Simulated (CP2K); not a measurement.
NbW:

```
CELL_PARAMETERS angstrom
3.78916 0.00000 0.00000
1.89458 3.28151 0.00000
1.89458 1.09384 3.09384
ATOMIC_POSITIONS crystal
Nb 0.00000 0.00000 0.00000
W 0.50000 0.50000 0.50000
```

The cell was built by a generator and needn't be a form met in nature.

Base run:

| Item | Value |
| --- | --- |
| Program | CP2K 2026.2 |
| Functional | MS2 |
| Potentials or basis | POTENTIAL_UZH Nb GTH-PBE-q13, W GTH-PBE-q14; TZVP-MOLOPT-PBE-GTH basis |
| Density cutoff | 9184 eV |
| k mesh | 9 × 9 × 9 |
| Occupations | fermi-dirac, width 0.05 eV |
| Spin | no spin polarisation |

Its results: band gap on the k mesh none (metal or under the smearing width); pressure -1.3 GPa.

Q: The run is repeated on the same cell with these changes: functional from MS2 to RPBE. What comes out?

A: Band gap on the k mesh none (metal or under the smearing width); pressure 2.4 GPa.

Caveats: the potentials were made for another functional, which shifts forces and pressure; the basis of atomic orbitals isn't converged, which shifts pressures, moduli and gaps.

Not every run made on this cell is shown here.

Of two timed runs behind this (inputs of 2 atoms), the shorter took 2.2 min of wall time and the longer 4.6 min, on one thread of Intel Xeon 6975P-C (Granite Rapids). Launch command: `OMP_NUM_THREADS=1 cp2k.psmp -i nbw_charges.inp -o nbw_charges.out`. The hosts were shared, so the times are rough.
